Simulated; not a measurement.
Stability checks on a candidate for ZnO

The cell was relaxed from a distorted copy of a database structure.

Theory: DFT PBE, scalar-relativistic, plane waves, PAW. The final run on the 2-atom cell used 420 eV, a Γ-centred 10×10×10 mesh, 0.02 eV smearing and no spin polarisation.

```xyz
2
Lattice="0.0000 2.3092 2.3092 2.3092 0.0000 2.3092 2.3092 2.3092 0.0000" Properties=species:S:1:pos:R:3 pbc="T T T"
Zn    1.1546    1.1546    1.1546
O     0.0000    0.0000    0.0000
```

The zero of energy is the elements' standard structures at the same level (O₂ as a molecule); no fitted shifts are applied.

Q: These tests were run: energy against the elements; random kick, then relaxation without symmetry; phonons on a 4×4×4 q mesh; elastic tensor. What do they show?

A:

| test | result |
| --- | --- |
| energy against the elements | −1.417 eV/atom |
| random kick, then relaxation without symmetry | returns |
| phonons on a 4×4×4 q mesh | no imaginary mode on the mesh |
| elastic tensor | least eigenvalue 41 GPa |

It fails none of these tests. Competing phases weren't compared here.

The kick test ran on a coarse mesh. The run for the phonons used a 12×12×12 k mesh. The run for the elastic tensor used a 12×12×12 k mesh.

Wall times, where recorded: PBE single point (2 atoms), 4.8 s; PBE cell relaxation (2 runs, 2 atoms), 8.1 to 74 s each; PBE elastic-constant run (2 atoms), 4.9 min; PBE phonon run, 18 min. They ran on one thread of AMD EPYC (Zen 3). Each time covers all that its run computed. The hosts were shared, so the times are rough. The program was a development build.
